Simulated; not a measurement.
An input (plane waves, PAW) for ZrOs in the CsCl-type structure that has something wrong with it:

```yaml
crystal:
  lattice:
    - [3.281074591, 0.0, 0.0]
    - [0.0, 3.281074591, 0.0]
    - [0.0, 0.0, 3.281074591]
  atoms:
    - { symbol: Zr, position: [0.0, 0.0, 0.0] }
    - { symbol: Os, position: [0.5, 0.5, 0.5] }
basis:
  ecutwfc: 420
  ecutrho_ratio: 4
kpoints:
  mp_grid: { grid: [10, 10, 10] }
hamiltonian:
  xc: pbe
scf:
  occupations: { method: gaussian, width: 0.05 }
  max_iter: 2.5
output:
  forces: true
  stress: true
```

Launched as:
```sh
dft run input.yaml --threads 2 --pin off --max-ram 2662MiB --backend cpu --events-out ev --progress --plain --runs-dir out
```

Question: What is wrong with it?

Answer: A value of the wrong type. Against the sound input: scf.max_iter: 2.5.

What the program printed:

```
Error: YAML parse error: error: line 18 column 13: invalid u64
  --> <input>:18:13
   |
```

The input was refused before any iteration. It ran for 0.02 s on 2 threads of Arm Neoverse V1, on a shared host, peak memory 0.021 GiB. The run before the change (PBE, 420 eV, 10×10×10 mesh) gave:

```tsv
run	P (GPa)	gap on the mesh (eV)	cell moment (μB)	largest force component (eV/Å)
sound	0.0	metal	–	0.000
```

The start was a prototype's sites filled with these elements; the Crystallography Open Database holds the compound in this structure.
